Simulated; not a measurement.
# ZnCdSe2: a single-point run

Wanted: a converged single-point run for ZnCdSe2, and a check of what comes out. The structure is shown as the input types it. The cell is built on a prototype (ordering on wurtzite) and needn't be the phase found in nature.

Method: density functional or hybrid calculation with the settings of its input, plane waves (as first typed).

1 further run of the same task is left out (it didn't finish).

**1. The structure to begin with**

Symmetry: P3m1, No. 156, trigonal system. The conventional cell has a = 4.154 Å, b = 4.154 Å, c = 6.882 Å, α = 90.00°, β = 90.00°, γ = 120.00°. Zn (site symmetry 3m) has 4 Se at 2.45 to 2.51 Å as nearest neighbours. Around Cd (site symmetry 3m) lie 4 Se at 2.61 to 2.65 Å. Around Se (site symmetry 3m) lie 1 Zn at 2.45 Å and 3 Cd at 2.61 Å. Se (site symmetry 3m) is surrounded by 3 Zn at 2.51 Å and 1 Cd at 2.65 Å.

As a file:

```
CELL_PARAMETERS angstrom
4.15434 0.00000 0.00000
-2.07717 3.59777 0.00000
0.00000 0.00000 6.88218
ATOMIC_POSITIONS crystal
Zn 0.33333 0.66667 0.99887
Cd 0.66667 0.33333 0.50586
Se 0.33333 0.66667 0.35492
Se 0.66667 0.33333 0.89034
```

**2. Running it**

Input file input.yaml:

```yaml
crystal:
  lattice:
    - [4.154343168, 0.0, 0.0]
    - [-2.077171584, 3.5977667196, 0.0]
    - [0.0, 0.0, 6.8821838119]
  atoms:
    - { symbol: Zn, position: [0.3333333333, 0.6666666667, -0.0011288023] }
    - { symbol: Cd, position: [0.6666666667, 0.3333333333, 0.5058625954] }
    - { symbol: Se, position: [0.3333333333, 0.6666666667, 0.3549225752] }
    - { symbol: Se, position: [0.6666666667, 0.3333333333, 0.8903436317] }
kpoints:
  mp_grid: { grid: [6, 6, 4] }
hamiltonian:
  xc: pbe
scf:
  occupations: { method: fixed }
  n_extra_bands: 5
  max_iter: 60
output:
  forces: true
  stress: true
  eigenvalues: true
basis:
  ecutrho_ratio: 2
```

On the command line:

```sh
> dft run input.yaml --threads 4 --pin off --max-ram 3686MiB --backend cpu --events-out ev --progress --plain --runs-dir out
```

Q: Will this input give a usable result? If not, why, and what should change?

The program finished normally, with warnings (cutoff below recommended). Its log warns: «basis.ecutrho_ratio = 2 (ecutrho = 840 eV) is below the records' recommended 1680 eV»

The suspect setting: basis.ecutrho_ratio is 2. The grid or cutoff for the density and potential is too coarse for the wavefunction basis: a density holds Fourier components up to twice the waves' wavevector.

Run again and compare: delete basis.ecutrho_ratio (the default then holds).

Time and hardware: of two timed runs behind this (inputs of 4 atoms), the shorter needed 1.7 s of wall time and the longer 2 s, on 4 threads (processor not recorded). Among them: PBE single point, 2 s. The program was a development build.
